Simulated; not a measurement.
Polymorphs of Cd4TeO3

Level of theory: DFT PBE, scalar-relativistic, plane waves, PAW. All cells share a 420 eV cutoff and Γ-centred k meshes spaced at most about 0.3 Å⁻¹ (about 0.25 or finer for metals, 2π included). No spin polarisation.

Energies over the elements count from the elements' standard structures at the same level (O₂ as a molecule), with no fitted energy shifts.

These are static total energies at zero pressure. Larger cells and other orderings weren't all tried, so the list isn't exhaustive. Spin–orbit coupling, which can matter for Te, is left out. The zero gap of I-42m, P3m1, P-43m may come from the functional, which often closes small gaps. The reference form of Te is held partly by dispersion forces, which this level lacks.

Invented guesses were relaxed alike, and ends that match in structure were merged. ΔE counts from the first row. Coordination counts O or Te atoms around Cd (for each partner element, those within 1.25 times its shortest distance or 1.15 times the sum of covalent radii, where it is the nearest in units of that sum or under 1.3; a plus sign parts groups by distance over the sum of covalent radii; a slash parts the counts of unlike sites).

```csv
#,reached from,type and space group,atoms,Å³/atom,coordination,ΔE (meV/atom),gap on mesh (eV)
1,Li3PS4 type (I-42m),I-42m (No. 121),8,20.2,Cd 4,0,0.00
2,a cell proposed by chemical analogy,P3m1 (No. 156),8,20.5,Cd 4,25,0.00
3,a cell proposed by chemical analogy,P-43m (No. 215),8,20.6,Cd 1+3,52,0.00
4,Mn4BiSb3 type (Pmm2),Pmm2 (No. 25),8,19.5,Cd 5,141,0.00
5,AlCr3B4 type (Pmmm),Pmmm (No. 47),8,17.5,Cd 5/6,215,0.00
```

The lowest: Space group I-42m (No. 121), tetragonal, a = 5.642 Å, c = 10.170 Å. Cd is surrounded by 3 O at 2.23–2.28 Å and 1 Te at 2.78 Å; Te is surrounded by 4 Cd at 2.78 Å; O on a site of symmetry -42m is surrounded by 4 Cd at 2.23 Å; O on a site of symmetry -4 is surrounded by 4 Cd at 2.28 Å. Its energy over the elements is −0.77 eV/atom. It lies below the elements, which doesn't yet make it stable against other compounds or structures. An observed structure of this formula, if there is one, may be missing.

```
Cd Te O
1.0
    -2.82079    2.82079    5.08478
     2.82079   -2.82079    5.08478
     2.82079    2.82079   -5.08478
Cd Te O
4 1 3
Direct
  0.55934 0.14557 0.00000
  0.14557 0.55934 0.00000
  0.44066 0.44066 0.58623
  0.85443 0.85443 0.41377
  0.00000 0.00000 0.00000
  0.50000 0.50000 0.00000
  0.75000 0.25000 0.50000
  0.25000 0.75000 0.50000
```

The second: Space group P3m1 (No. 156), trigonal, a = 3.828 Å, c = 12.933 Å. Around Cd on its first site lie 4 O at 2.26 Å; Cd on its second site is surrounded by 1 O at 2.16 Å and 3 Te at 2.81 Å; around Te lie 3 Cd at 2.81 Å and 1 Cd at 3.02 Å; O on its first site is surrounded by 4 Cd at 2.25–2.26 Å; 4 more sites not described. Counting O or Te atoms around Cd, the first and the second both have Cd 4. Cells relaxed within their symmetry can be saddle points.

```cif
data_structure
_symmetry_space_group_name_H-M 'P 1'
_symmetry_Int_Tables_number 1
_cell_length_a 3.8276
_cell_length_b 3.8276
_cell_length_c 12.9325
_cell_angle_alpha 90.000
_cell_angle_beta 90.000
_cell_angle_gamma 120.000
_cell_volume 164.09
loop_
_atom_site_label
_atom_site_type_symbol
_atom_site_fract_x
_atom_site_fract_y
_atom_site_fract_z
_atom_site_occupancy
Cd1 Cd 0.33333 0.66667 0.46021 1
Cd2 Cd 0.33333 0.66667 0.88321 1
Cd3 Cd 0.00000 0.00000 0.66925 1
Cd4 Cd 0.00000 0.00000 0.25160 1
Te1 Te 0.00000 0.00000 0.01783 1
O1 O 0.33333 0.66667 0.28522 1
O2 O 0.33333 0.66667 0.71601 1
O3 O 0.00000 0.00000 0.49668 1
```

Some candidate types were left out of the draw beforehand, so a known form may be missing.
